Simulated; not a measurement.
YbAsSe₂ single point

The input, for the program (plane waves, PAW):

```yaml
crystal:
  lattice:
    - [5.76031526, 0.0, 0.0]
    - [-0.15320453, 5.78896772, 0.0]
    - [-0.08405867, -0.27697745, 5.78039521]
  atoms:
    - { symbol: Yb, position: [0.28051, 0.71827, 0.05509] }
    - { symbol: Yb, position: [0.71949, 0.28173, 0.94491] }
    - { symbol: As, position: [0.19532, 0.25035, 0.46241] }
    - { symbol: As, position: [0.80468, 0.74965, 0.53759] }
    - { symbol: Se, position: [0.2405, 0.73007, 0.50507] }
    - { symbol: Se, position: [0.7595, 0.26993, 0.49493] }
    - { symbol: Se, position: [0.25594, 0.26957, 0.03252] }
    - { symbol: Se, position: [0.74406, 0.73043, 0.96748] }
kpoints:
  mp_grid: { grid: [3, 3, 3], shift: [0.0, 0.5, 0.5] }
magnetization:
  spin_polarized: true
scf:
  occupations: { method: fermi_dirac }
  lower_state_search: "off"
  max_iter: 200
hamiltonian:
  pseudopotentials: { kind: paw }
  xc: pbe
basis:
  ecutwfc: 420
  fft_grid_basis: typed
output:
  forces: true
  stress: true
  eigenvalues: true
  bader: true
  populations: true
  elf: true
  write_potential: true
  volumetric_format: npy
  dos:
    e_range: [-12, 8]
    de: 0.05
    projected: { site_lists: { As: [As], Se: [Se], Yb: [Yb] } }
  write_density: true
checkpoint:
  read: saved_state
```

Command:

```sh
dft run input.yaml --threads 1 --pin off --max-ram 2560MiB --backend cpu --events-out ev --progress --plain --runs-dir out
```

The saved state is an earlier solution for the same cell, perhaps on another mesh. The state carries no moments; the state need not be the lowest.

Output (shortened):

```
Yb: projections on atomic orbitals take those of the free atom [Kr 4d10] 4f14 5s2 5p6 5d0 6s2, of charge +0.00 (hamiltonian.pseudopotentials.projection_atoms); the dataset's partial waves leave at most 1.5e-4 of an orbital's norm unspanned inside its sphere
Pseudopotentials: kind: paw
Pseudopotential: Yb, paw, valence charge 24, recommended cutoff 420 eV (normal), Yb.paw
Pseudopotential: As, paw, valence charge 15, recommended cutoff 420 eV (normal), As.paw
Pseudopotential: Se, paw, valence charge 16, recommended cutoff 420 eV (normal), Se.paw
Functional definition: PBE
  exchange = pbe_x(kappa = kappa, mu = beta*pi^2/3)
  correlation = pbe_c(beta = beta)
Crystal: 8 atoms, lattice volume = 192.755 Å³
Basis set: ecut = 420 eV, 3783 PW (Γ), exchange–correlation on 80×80×80 points (8 copies of the dense FFT grid, shifted against one another)
Bands: 86, of which v1, the nominal top of the filled ones, is band 71 counted from 1 (70 counted from 0)
Symmetry: 2 space group operations
Space group: P-1 (ITA 2), of the structure as read, at distance tolerance 5.8e-5 Å
k-points: 14 of 27
Initial density: read from a saved state, or passed on in memory by an earlier SCF of this step, an earlier step, the calling program or the single point that the run made first
Functional: x = pbe(κ = 0.804, μ = 0.2195), c = pbe(β = 0.0667)
SCF iter   1: F=—  Δρ=8.51e-4  dr2=4.58e-3  dr2_m=0.00e0  M=0.000 μB ∫|m|=0.000 μB
SCF iter   2: F=—  Δρ=1.42e-3  dr2=1.45e-2  dr2_m=0.00e0  M=0.000 μB ∫|m|=0.000 μB  recentre
SCF iter   3: F=—  Δρ=5.58e-4  dr2=1.62e-3  dr2_m=0.00e0  M=0.000 μB ∫|m|=0.000 μB
SCF iter   4: F=—  Δρ=3.62e-4  dr2=5.09e-4  dr2_m=0.00e0  M=0.000 μB ∫|m|=0.000 μB
SCF iter   5: F=—  Δρ=1.18e-4  dr2=1.27e-4  dr2_m=0.00e0  M=0.000 μB ∫|m|=0.000 μB
SCF iter   6: F=—  Δρ=1.99e-4  dr2=3.42e-4  dr2_m=0.00e0  M=0.000 μB ∫|m|=0.000 μB  recentre
SCF iter   7: F=—  Δρ=4.73e-5  dr2=2.19e-5  dr2_m=0.00e0  M=0.000 μB ∫|m|=0.000 μB
SCF iter   8: F=—  Δρ=1.23e-5  dr2=1.19e-6  dr2_m=0.00e0  M=0.000 μB ∫|m|=0.000 μB
SCF iter   9: F=—  Δρ=2.85e-5  dr2=6.50e-6  dr2_m=0.00e0  M=0.000 μB ∫|m|=0.000 μB
SCF iter  10: F=—  Δρ=2.70e-6  dr2=1.15e-7  dr2_m=0.00e0  M=0.000 μB ∫|m|=0.000 μB
SCF iter  11: F=-59184.4527 eV  Δρ=2.50e-6  dr2=6.98e-8  dr2_m=0.00e0  M=0.000 μB ∫|m|=0.000 μB
Magnetization: 0.0000 μB (71.0000 up, 71.0000 down)
Absolute magnetization: 0.0000 μB (∫|ρ↑−ρ↓|)
Spin contamination: 0.0000 ħ² per cell (⟨S²⟩ above its minimum at these occupations)
Per-site moments (μB) at R_I (Å): [(0.0, 1.0706), (0.0, 1.0706), (0.0, 1.0414), (0.0, 1.0414), (0.0, 1.0417), (0.0, 1.0417), (0.0, 1.0414), (0.0, 1.0414)]
Free energy (F): -59184.4527 eV
Harris-Foulkes:  -59184.4527 eV  (|F-HF|=4.41e-8)
Internal energy: -59184.2531 eV  (E = F + TS)
E sigma→0 (E₀):  -59184.3529 eV
Entropy (-TS):   -0.1996 eV (-24.946 meV/atom)
Fermi energy:    11.4002 eV
--- Forces (eV/Å), atoms counted from 1 ---
  atom   1  Yb    -0.9043     1.8651    -1.2104
  atom   2  Yb     0.9043    -1.8651     1.2104
  atom   3  As     0.5463    -0.0726     1.1433
  atom   4  As    -0.5463     0.0726    -1.1433
  atom   5  Se    -0.0935     0.0178     1.4281
  atom   6  Se     0.0935    -0.0178    -1.4281
  atom   7  Se    -0.9991    -1.8820    -0.9869
  atom   8  Se     0.9991     1.8820     0.9869
--- Stress (GPa, compression-positive) ---
        2.7632       0.0195      -1.7329
        0.0195       6.4143       0.3896
       -1.7329       0.3896       9.4893
  P = ⅓ Tr σ = 6.2223 GPa (62.223 kbar)
--- Löwdin populations: 8 sites ---
  site symbol       q [e]    m [muB]
     0     Yb     23.9047     0.0000
     1     Yb     23.9047     0.0000
     2     As     14.8736     0.0000
     3     As     14.8736     0.0000
     4     Se     16.0168     0.0000
     5     Se     16.0168     0.0000
     6     Se     16.0623     0.0000
     7     Se     16.0623     0.0000
  spilling = 0.0020 (of n_electrons = 142.0000)
--- Bader charges: 8 sites ---
  site symbol  charge [e]  shift [e]    m [muB]
     0     Yb      1.4539     0.0000     0.0000
     1     Yb      1.4539     0.0000     0.0000
     2     As      0.2245     0.0014     0.0000
     3     As      0.2245     0.0014     0.0000
     4     Se     -0.6635     0.0008     0.0000
     5     Se     -0.6635     0.0008     0.0000
     6     Se     -1.0149     0.0007     0.0000
     7     Se     -1.0148     0.0007     0.0000
```

Total energies depend on the potentials used, so only differences within one code and one set of settings carry meaning.

Origin: a known structure type with other elements, at an estimated volume, so it need not be a known compound. Caveats: the input typed no starting moments; the k mesh is coarse if the cell is a metal; atoms or cell far from equilibrium; f levels without a U or exact exchange are poorly placed.

Task: How long did it run, and on what?

Result: Cost: 2.7 min on 1 thread of Intel(R) Xeon(R) Platinum 8259CL CPU @ 2.50GHz (Skylake/Cascade Lake) (shared host), peak memory 0.9 GiB (start from a saved density).
